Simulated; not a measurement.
## Impurities on the N site of zincblende AlN

Calculated with an electronic-structure code (density functional theory, PAW, plane waves); no spin–orbit coupling unless a column names it. One impurity in a supercell of 64 atoms, the single k point (¼, ¼, ¼) without its symmetry partners; each charge state relaxed with PBEsol, HSE06 on those atoms; monopole and alignment terms included (assumed dielectric constant 8.5). Levels count from the host's valence top; its HSE06 gap is 4.55 eV. The valence top and gap of the host come from its small cell on a dense mesh, with the band extrema sought between the mesh points, lined up by the mean potential. Formation energies are for the neutral cell against the elements.

```
impurity  charges by HSE06         PBEsol levels (eV)         HSE06 levels (eV)  HSE06 formation energy, q = 0 (eV)
      Bi             +1, 0  (+1/0) 1.82; (0/−1) 3.86*                         ?                                   ?
       F             +2, 0  (+2/0) 2.83; (0/−1) 4.08*              (+2/0) 3.75†                                1.93
      Sb             +1, 0  (+1/0) 1.57; (0/−1) 3.89*               (+1/0) 2.23                                9.19
      Si         +1, 0, −1   (+1/0) 1.80; (0/−1) 2.50  (+1/0) 2.54; (0/−1) 3.31                                8.88
```

The PBEsol gap is 3.19 eV. † a charge between the two is missing here: a level only if that charge is never the lowest. * one of the states holds its charge in a band of the host.

Estimate what HSE06 gives for Bi.

In the rows shown HSE06 puts a level 0.78 eV above PBEsol on average (from 0.66 to 0.93). The runs gave: levels (+1/0) 2.51 eV; formation energy 10.72 eV.

Marked levels aside, and among the charges listed, which impurities put an HSE06 level deep in the gap, over 0.25 eV from both edges?

Bi (+1/0) at 2.51 eV, Sb (+1/0) at 2.23 eV, Si (+1/0) at 2.54 eV, Si (0/−1) at 3.31 eV. A missing neighbouring charge can remove a level.

Which neutral impurity costs least, and which most, against the elements?

F least (1.93 eV), Bi most (10.72 eV). Growth conditions shift each value by chemical potentials that competing compounds bound.

Levels near an edge or beyond it may be shallow or unbound states, which a cell of this size at one k point can't place; PBEsol levels can also lie there because its gap is too small. HSE06 on PBEsol atoms lacks the distortion that can trap a hole or an electron here. States run without spin whose shell looked open are left out.

The cost of the neutral impurities separates F sharply from the other three. F is close to N in size and binds strongly to Al, while its elemental reference is a weakly bound molecule. Si, Sb and Bi are far too large for the nitrogen site and replace strong, polar Al–N bonds with weaker ones; from Sb to Bi, the larger atom and its weaker bonding to Al probably raise the cost further.

Sb and Bi are isovalent with N, yet their (+1/0) levels lie near mid-gap, since their less electronegative p states sit well above the N 2p valence top. Spin–orbit splitting of the Bi 6p shell would probably push its level higher still. Si has one valence electron fewer than N, but its (0/−1) level at 3.31 eV is much too far from the valence band to supply holes; it would instead trap electrons. Whether Si takes this site at all depends on its competition with the Al site, which these energies don't address.

Cost: 46 of the runs behind this needed 0.7 s to 3.9 min of wall time each (median 13 s), on 2 to 8 threads of Arm Neoverse V2 (where recorded), plus one NVIDIA GB200 or GB300 GPU for 22 of the runs. Among them: PBEsol single point (8 runs), 0.7 to 13 s each on 7 to 8 threads, plus one NVIDIA GB300 GPU for 5 of the runs; PBEsol relaxation (10 runs, 64 atoms), 4.2 to 89 s each on 7 to 8 threads, plus one NVIDIA GB200 GPU for 4 of the runs; HSE06 single point (17 runs), 4.6 s to 3.9 min each on 2 to 8 threads, plus one NVIDIA GB200 or GB300 GPU for 8 of the runs. Launch command of the longest: `dft run in.yaml --threads 7 --pin off --max-ram 13300MiB --runs-dir r --events-out ev --progress --plain`. Each time covers all that its run computed. Some machines were shared, so the times are rough. The program was a development build.
